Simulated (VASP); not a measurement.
Wanted: the native input for a VASP 6.6.1 run.

* Task: band structure
* Functional: PBEsol
* Potentials or basis: VASP PAW PBE potentials, release 64 (Ge_d, Se)
* Cutoff: 520 eV
* k mesh: 10 × 10 × 10
* Occupations: gaussian, width 0.03 eV
* Spin: no spin polarisation
* Further INCAR settings: ALGO = Fast; EDIFF = 1e-06; NBANDS = 17

The structure of GeSe lies in POSCAR:

```
GeSe                                    
1.0
    0.0000000000      2.7813878868      2.7813878868
    2.7813878868      0.0000000000      2.7813878868
    2.7813878868      2.7813878868      0.0000000000
  Ge              Se            
     1     1
Direct
     1.0000000000000000    0.0000000000000000    1.0000000000000000
     0.5000000000000000    0.5000000000000000    0.5000000000000000
```

The cell was built by a generator and needn't be a form met in nature.

These files were run (other wordings do the same):

INCAR

```
ALGO = Fast
EDIFF = 1E-6
ENCUT = 520
GGA = PS
ICORELEVEL = 1
ISIF = 2
ISMEAR = 0
LASPH = T
LCHARG = F
LREAL = F
LWAVE = F
NBANDS = 17
NELM = 80
PREC = Accurate
SIGMA = 0.03
```

KPOINTS

```
k-points
0
Gamma
  10 10 10
```

KPOINTS_OPT

```
explicit points
109
Reciprocal
 0.0000000000  0.0000000000  0.0000000000 1
 0.0555555556  0.0000000000  0.0555555556 1
 0.1111111111  0.0000000000  0.1111111111 1
 0.1666666667  0.0000000000  0.1666666667 1
 0.2222222222  0.0000000000  0.2222222222 1
 0.2777777778  0.0000000000  0.2777777778 1
 0.3333333333  0.0000000000  0.3333333333 1
 0.3888888889  0.0000000000  0.3888888889 1
 0.4444444444  0.0000000000  0.4444444444 1
 0.5000000000  0.0000000000  0.5000000000 1
 0.5000000000  0.0000000000  0.5000000000 1
 0.5000000000  0.0277777778  0.5277777778 1
 0.5000000000  0.0555555556  0.5555555556 1
 0.5000000000  0.0833333333  0.5833333333 1
 0.5000000000  0.1111111111  0.6111111111 1
 0.5000000000  0.1388888889  0.6388888889 1
 0.5000000000  0.1666666667  0.6666666667 1
 0.5000000000  0.1944444444  0.6944444444 1
 0.5000000000  0.2222222222  0.7222222222 1
 0.5000000000  0.2500000000  0.7500000000 1
 0.5000000000  0.2500000000  0.7500000000 1
 0.4861111111  0.2638888889  0.7500000000 1
 0.4722222222  0.2777777778  0.7500000000 1
 0.4583333333  0.2916666667  0.7500000000 1
 0.4444444444  0.3055555556  0.7500000000 1
 0.4305555556  0.3194444444  0.7500000000 1
 0.4166666667  0.3333333333  0.7500000000 1
 0.4027777778  0.3472222222  0.7500000000 1
 0.3888888889  0.3611111111  0.7500000000 1
 0.3750000000  0.3750000000  0.7500000000 1
 0.3750000000  0.3750000000  0.7500000000 1
 0.3333333333  0.3333333333  0.6666666667 1
 0.2916666667  0.2916666667  0.5833333333 1
 0.2500000000  0.2500000000  0.5000000000 1
 0.2083333333  0.2083333333  0.4166666667 1
 0.1666666667  0.1666666667  0.3333333333 1
 0.1250000000  0.1250000000  0.2500000000 1
 0.0833333333  0.0833333333  0.1666666667 1
 0.0416666667  0.0416666667  0.0833333333 1
 0.0000000000  0.0000000000  0.0000000000 1
 0.0000000000  0.0000000000  0.0000000000 1
 0.0555555556  0.0555555556  0.0555555556 1
 0.1111111111  0.1111111111  0.1111111111 1
 0.1666666667  0.1666666667  0.1666666667 1
 0.2222222222  0.2222222222  0.2222222222 1
 0.2777777778  0.2777777778  0.2777777778 1
 0.3333333333  0.3333333333  0.3333333333 1
 0.3888888889  0.3888888889  0.3888888889 1
 0.4444444444  0.4444444444  0.4444444444 1
 0.5000000000  0.5000000000  0.5000000000 1
 0.5000000000  0.5000000000  0.5000000000 1
 0.5138888889  0.4722222222  0.5138888889 1
 0.5277777778  0.4444444444  0.5277777778 1
 0.5416666667  0.4166666667  0.5416666667 1
 0.5555555556  0.3888888889  0.5555555556 1
 0.5694444444  0.3611111111  0.5694444444 1
 0.5833333333  0.3333333333  0.5833333333 1
 0.5972222222  0.3055555556  0.5972222222 1
 0.6111111111  0.2777777778  0.6111111111 1
 0.6250000000  0.2500000000  0.6250000000 1
 0.6250000000  0.2500000000  0.6250000000 1
 0.6111111111  0.2500000000  0.6388888889 1
 0.5972222222  0.2500000000  0.6527777778 1
 0.5833333333  0.2500000000  0.6666666667 1
 0.5694444444  0.2500000000  0.6805555556 1
 0.5555555556  0.2500000000  0.6944444444 1
 0.5416666667  0.2500000000  0.7083333333 1
 0.5277777778  0.2500000000  0.7222222222 1
 0.5138888889  0.2500000000  0.7361111111 1
 0.5000000000  0.2500000000  0.7500000000 1
 0.5000000000  0.2500000000  0.7500000000 1
 0.5000000000  0.2777777778  0.7222222222 1
 0.5000000000  0.3055555556  0.6944444444 1
 0.5000000000  0.3333333333  0.6666666667 1
 0.5000000000  0.3611111111  0.6388888889 1
 0.5000000000  0.3888888889  0.6111111111 1
 0.5000000000  0.4166666667  0.5833333333 1
 0.5000000000  0.4444444444  0.5555555556 1
 0.5000000000  0.4722222222  0.5277777778 1
 0.5000000000  0.5000000000  0.5000000000 1
 0.5000000000  0.5000000000  0.5000000000 1
 0.4861111111  0.4861111111  0.5277777778 1
 0.4722222222  0.4722222222  0.5555555556 1
 0.4583333333  0.4583333333  0.5833333333 1
 0.4444444444  0.4444444444  0.6111111111 1
 0.4305555556  0.4305555556  0.6388888889 1
 0.4166666667  0.4166666667  0.6666666667 1
 0.4027777778  0.4027777778  0.6944444444 1
 0.3888888889  0.3888888889  0.7222222222 1
 0.3750000000  0.3750000000  0.7500000000 1
 0.6250000000  0.2500000000  0.6250000000 1
 0.6111111111  0.2222222222  0.6111111111 1
 0.5972222222  0.1944444444  0.5972222222 1
 0.5833333333  0.1666666667  0.5833333333 1
 0.5694444444  0.1388888889  0.5694444444 1
 0.5555555556  0.1111111111  0.5555555556 1
 0.5416666667  0.0833333333  0.5416666667 1
 0.5277777778  0.0555555556  0.5277777778 1
 0.5138888889  0.0277777778  0.5138888889 1
 0.5000000000  0.0000000000  0.5000000000 1
 0.0000000000  0.0000000000  0.0000000000 1
 0.3750000000  0.3750000000  0.7500000000 1
 0.5000000000  0.5000000000  0.5000000000 1
 0.6250000000  0.2500000000  0.6250000000 1
 0.5000000000  0.2500000000  0.7500000000 1
 0.5000000000  0.0000000000  0.5000000000 1
 0.4000000000  0.0000000000  0.4000000000 1
 0.4250000000  0.0000000000  0.4250000000 1
 0.4500000000  0.0000000000  0.4500000000 1
```

Potentials or basis: VASP PAW PBE potentials, release 64 (Ge_d, Se).

The run is started by

```console
$ cat potpaw_PBE.64/Ge_d/POTCAR potpaw_PBE.64/Se/POTCAR > POTCAR
$ mpirun -np 1 vasp_std > vasp.out
```

Results of the run:

| Quantity | Value |
| --- | --- |
| Pressure | -0.1 GPa |
| Band gap on the k mesh | 0.30 eV, direct |
| Band gap along the path | 0.19 eV, indirect (least direct gap 0.30 eV) |

Caveat: the PAW data sets were made with another functional, which shifts forces and pressure a little; the mesh misses the band edges, which the band path finds closer together.

It took 37 s on 1 thread of Intel(R) Xeon(R) 6975P-C (Granite Rapids) (shared host), peak memory 0.2 GiB.
